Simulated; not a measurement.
Level of theory: DFT PBE, scalar-relativistic, plane waves, PAW. Settings: cutoff 420 eV, Γ-centred meshes spaced at most about 0.3 Å⁻¹, and about 0.25 Å⁻¹ or finer for metals (2π included), Gaussian smearing. No spin polarisation in the final relaxations.

Temperature and zero-point effects are left out. All come from trial cells, and lower structures may exist.

Question: Which of these relaxed structures of Si5Sn is the lowest in energy?
A. Space group P-3m1 (No. 164), trigonal, a = 3.645 Å, c = 9.605 Å. Si on a site of symmetry -3m is surrounded by 6 Si at 2.61 Å; around Si on a site of symmetry 3m lie 3 Si at 2.44 Å and 3 Si at 2.61 Å; Si on a second site of symmetry 3m is surrounded by 3 Si at 2.44 Å and 3 Sn at 2.92 Å; Sn has 6 Si at 2.92 Å.
B. Space group P-6m2 (No. 187), hexagonal, a = 3.565 Å, c = 10.177 Å. Si on a site of symmetry 3m has 3 Si at 2.43 Å, 3 Si at 2.62 Å, 1 Si at 3.24 Å and 1 Sn at 3.47 Å; around Si on a second site of symmetry 3m lie 3 Si at 2.43 Å, 1 Si at 2.91 Å and 3 Sn at 3.00 Å; Si on a site of symmetry -6m2 has 6 Si at 2.62 Å and 2 Si at 2.91 Å; Sn is surrounded by 6 Si at 3.00 Å, 2 Si at 3.47 Å and 6 Sn at 3.57 Å.
C. Space group P-62m (No. 189), hexagonal, a = 5.376 Å, c = 4.148 Å. Around Si on a site of symmetry m2m lie 8 Si at 2.61–2.74 Å and 2 Sn at 3.17 Å; Si on a site of symmetry -6 is surrounded by 6 Si at 2.61 Å, 3 Sn at 3.10 Å and 3 Si at 3.10 Å; around Sn lie 12 Si at 3.10–3.17 Å and 6 Si at 3.63 Å.
D. Space group Pmmm (No. 47), orthorhombic, a = 3.307 Å, b = 3.365 Å, c = 9.199 Å. Si on a site of symmetry mm2 is surrounded by 5 Si at 2.49–2.62 Å and 4 Sn at 3.16 Å; Si on a second site of symmetry mm2 is surrounded by 9 Si at 2.62–2.71 Å, 1 Sn at 3.26 Å and 4 Si at 3.31–3.36 Å; Si on a site of symmetry mmm is surrounded by 2 Si at 2.49 Å and 8 Si at 2.71 Å; around Sn lie 10 Si at 3.16–3.26 Å and 4 Sn at 3.31–3.36 Å.

Answer: A. It has space group P-3m1 (No. 164); the next, B, with space group P-6m2 (No. 187), lies 47 meV/atom higher. Counting Si atoms around Sn (those within 1.25 times the shortest such distance or 1.15 times the sum of covalent radii; a plus sign parts nearer from farther groups; the shortest distance is added where it is long for a bond), the lowest has Sn 6 and the next has Sn 6+2 from 3.0 Å. Even the lowest lies +0.33 eV/atom against the elements.

Cells relaxed within their symmetry can be saddle points. Some candidate types were left out of the draw beforehand, so a known form may be missing.

Timing: 4 of the runs behind this (PBE cell relaxation; inputs of 6 atoms) took 3.6 to 13 min of wall time each, on one thread of Intel Xeon Platinum 8259CL (Skylake/Cascade Lake). Launch command: `dft run input.yaml --threads 1 --pin off --max-ram 2560MiB --backend cpu --events-out ev --progress --plain --runs-dir out`. The hosts were shared, so the times are rough. The program was a development build.
